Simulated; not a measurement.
## GaAs: settings compared

The command:

```bash
dft run input.yaml --threads 1 --pin off --max-ram 2560MiB --backend cpu --events-out ev --progress --plain --runs-dir out
```

The input file (plane waves):

```yaml
crystal:
  lattice:
    - [0.0, 2.897449, 2.897449]
    - [2.897449, 0.0, 2.897449]
    - [2.897449, 2.897449, 0.0]
  atoms:
    - { symbol: Ga, position: [0.0, 0.0, 0.0] }
    - { symbol: As, position: [0.25, 0.25, 0.25] }
  symmetry: { tolerance: 0.0003 }
kpoints:
  mp_grid: { grid: [5, 5, 5], shift: [0, 0, 0] }
magnetization:
  spin_polarized: false
scf:
  occupations: { method: cold, width: 0.0656 }
hamiltonian:
  pseudopotentials: { kind: paw }
  xc: pbe
basis:
  ecutwfc: 420
output:
  forces: true
  stress: true
  eigenvalues: true
  write_density: true
  write_potential: true
  elf: true
  volumetric_format: npy
```

Origin of the cell: a known structure type with other elements, at an estimated volume, so it need not be a known compound.

Output of this run (shortened):

```
Pseudopotentials: kind: paw
Pseudopotential: Ga, paw, valence charge 13, recommended cutoff 420 eV (normal), Ga.paw
Pseudopotential: As, paw, valence charge 15, recommended cutoff 420 eV (normal), As.paw
Functional definition: PBE
  exchange = pbe_x(kappa = kappa, mu = beta*pi^2/3)
  correlation = pbe_c(beta = beta)
Crystal: 2 atoms, lattice volume = 48.649 Å³
Basis set: ecut = 420 eV, 941 PW (Γ), exchange–correlation on 60×60×60 points (8 copies of the dense FFT grid, shifted against one another)
Bands: 18, of which v1, the nominal top of the filled ones, is band 14 counted from 1 (13 counted from 0)
Symmetry: 24 space group operations
Space group: F-43m (ITA 216), of the structure as read, at distance tolerance 1.1e-3 Å
k-points: 10 of 125 (time reversal used)
[… 4 lines left out …]
Initial density: superposition of atomic densities (neutral atoms: chi_scale 0, normalization atom), corrected by the library's trained network
Functional: x = pbe(κ = 0.804, μ = 0.219515), c = pbe(β = 0.066725)
SCF iter   1: F=—  HF=-8639.793105 eV  Δρ=1.23e-3  dr2=1.18e-3
SCF iter   2: F=—  HF=-8639.792449 eV  S|Δr|=    0.00e0  Δρ=6.29e-4  dr2=1.84e-4
SCF iter   3: F=—  HF=-8639.792400 eV  S|Δr|=    0.00e0  Δρ=2.06e-4  dr2=2.35e-5
SCF iter   4: F=—  HF=-8639.792435 eV  S|Δr|=    0.00e0  Δρ=8.93e-5  dr2=4.14e-6
SCF iter   5: F=—  HF=-8639.792440 eV  S|Δr|=    0.00e0  Δρ=1.75e-5  dr2=1.81e-7
SCF iter   6: F=-8639.792441 eV  HF=-8639.792441 eV  S|Δr|=    0.00e0  Δρ=3.96e-6  dr2=6.72e-9
SCF 1 converged in 6 iterations: F = -8639.792441 eV  dr2 = 6.72e-9
SCF converged after 6 iterations
Stability not checked: this state was not tested for a lower state beside it, because cold or Methfessel-Paxton smearing, or corrected tetrahedra, fill the levels in a way that the test cannot read (fill_not_monotonic; […]
Free energy (F): -8639.792441 eV
Harris-Foulkes:  -8639.792441 eV  (|F-HF|=1.33e-8)
Internal energy: -8639.792117 eV  (E = F + TS)
E sigma→0 (E₀):  -8639.792333 eV
Entropy (-TS):   -0.000324 eV (-0.162 meV/atom)
Fermi energy:    7.257823 eV
--- Per-component energies (eV) ---
  E_band       = -334.782017
  E_kinetic    = 217.731160
  E_local      = -4023.082015  (includes V_loc(G=0)·N_el)
  E_nonlocal   = -245.690798
  E_hartree    = 2016.332928
  E_xc         = -147.513605
  E_vxc        = -136.196824  (∫ρ·V_xc dr)
  E_paw        = -3824.598847  (= ΣΔE_a)
  E_vpaw       = -180.206088  (= ΣTr[D̂ρ^β])
  E_aug_tail   = -0.000128  (compensation charges beyond the density's cutoff)
  E_ewald      = -2632.970811
  E_smearing   = -0.000324  (= −TS)
  Σ components = -8639.792441   (vs F -8639.792441, Δ=0.00e0)
--- Forces (eV/Å), atoms counted from 1 ---
  atom   1  Ga     0.000000    -0.000000    -0.000000
  atom   2  As    -0.000000    -0.000000     0.000000
  max |Σ_I F_I| component: 2.20e-16 eV/Å
--- Stress (GPa, compression-positive) ---
       -1.155900       0.000000      -0.000000
        0.000000      -1.155900       0.000000
       -0.000000       0.000000      -1.155900
  P = ⅓ Tr σ = -1.1559 GPa (-11.559 kbar)
```

The same input was run again with these changes:

1. `basis.xc_grid` default → 2
2. `kpoints.mp_grid.grid` [5, 5, 5] → [3, 3, 3]
3. `scf.eigensolver.kind` default → davidson; `basis.precision` default → f64
4. `basis.ecutwfc` 420 → "25.7 Ry"; `basis.ecutrho_ratio` default → 4

| run | end | SCF iterations | P (GPa) | max force component (eV/Å) | gap on mesh (eV) | moment (μB) | ΔE(σ→0) (meV/atom) |
| --- | --- | --- | --- | --- | --- | --- | --- |
| base | converged | 6 | -1.16 | 0.000 | – | – | 0 |
| 1 | converged | 6 | -1.16 | 0.000 | – | – | 0.00 |
| 2 | converged | 7 | 1.20 | 0.000 | – | – | 246.64 |
| 3 | converged | 6 | -1.16 | 0.000 | – | – | 0.00 |
| 4 | converged | 6 | -1.10 | 0.000 | – | – | 5.71 |

Energies are compared only where functional, datasets, charge and starting cell are the same.

Not properties of the system: run 2 (too coarse or loose: `kpoints.mp_grid.grid` = [3, 3, 3]), run 4 (too coarse or loose: `basis.ecutwfc` = "25.7 Ry").

Caveats of the base run: the k mesh is coarse if the cell is a metal.

Run 4: the cutoff lies below the datasets' advice.

Time of the base run: 1.4 s on 1 thread of Arm Neoverse V2, with other jobs on the host, peak memory 0.29 GiB, from the program's own first density.
